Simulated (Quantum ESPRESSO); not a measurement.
## GaF: phonons with PBE

The system is GaF.

```xyz
2
Lattice="2.8877 0.0000 0.0000 0.0000 2.8877 0.0000 0.0000 0.0000 3.9161" Properties=species:S:1:pos:R:3 pbc="T T T"
Ga    0.0000    0.0000    0.0000
F     1.4438    1.4438    1.9581
```

The cell was built by a generator and needn't be a form met in nature.

```
Program             : Quantum ESPRESSO 7.5
Task                : phonons
Functional          : PBE
Potentials or basis : SSSP 1.3 efficiency PBE
Cutoff              : 952 eV
Density cutoff      : 7619 eV
k mesh              : 6 × 6 × 6, shifted
Occupations         : fermi-dirac, width 0.05 eV
Spin                : no spin polarisation
Mixing beta         : 0.5
Most SCF iterations : 120
SCF threshold       : 4e-10 Ry
```

```
Pressure after relaxing                                 : -4.1 GPa
Electronic dielectric tensor (diagonal)                 : 7.81, 7.81, 6.48
Born charges (mean of the diagonal)                     : Ga +2.47; F -2.26 e
Highest phonon frequency at Γ, LO-TO splitting left out : 2 cm⁻¹
Most unstable mode                                      : 211i cm⁻¹
```

Stress tensor (GPa, compression positive):
```
  0.79   0.00   0.00
  0.00   0.79   0.00
  0.00   0.00 -14.01
```

Levels at points of the mesh, in eV from the valence-band top:
```csv
k point,band 8,band 9,band 10,band 11,band 12,band 13
"(0.08, 0.08, 0.08)",-2.94,-1.63,-1.52,5.72,8.88,9.11
```

Phonon frequencies in cm⁻¹ (negative: imaginary):
```csv
q point,frequencies
"(0.000, 0.000, 0.000)",-211 -132 -132 -1 -1 2
```

Electronic dielectric tensor:
```
7.81 0.00 0.00
0.00 7.81 0.00
0.00 0.00 6.48
```

Born effective charge tensors (e):
atom 1, Ga
```
2.38 0.00 0.00
0.00 2.38 0.00
0.00 0.00 2.63
```
atom 2, F
```
-2.08  0.00  0.00
 0.00 -2.08  0.00
 0.00  0.00 -2.62
```

Optical modes at Γ, degenerate ones joined, polar ones without the macroscopic field:
```
cm⁻¹  components  symmetry  active in  IR intensity, summed ((D/Å)²/amu)
211i           1       A2u         IR                              10.68
132i           2        Eu         IR                              15.39
```

Zone-centre frequencies without and with the macroscopic field along z (cm⁻¹):
|  | optical modes in rising order |
| --- | --- |
| without | 211i 132i 132i |
| with the field | 132i 132i 251 |

It took 4.9 min on 1 thread of Arm Neoverse V2, with other jobs on the host, peak memory 0.23 GiB.

Caveat: the mesh is thin for the dielectric tensor, Born charges and intensities, which usually come out too large; some modes are imaginary; the cell is more than 3 GPa from zero pressure, which shifts response properties; the Born charges break their sum rule by 0.20 e, a sign of too thin a mesh.
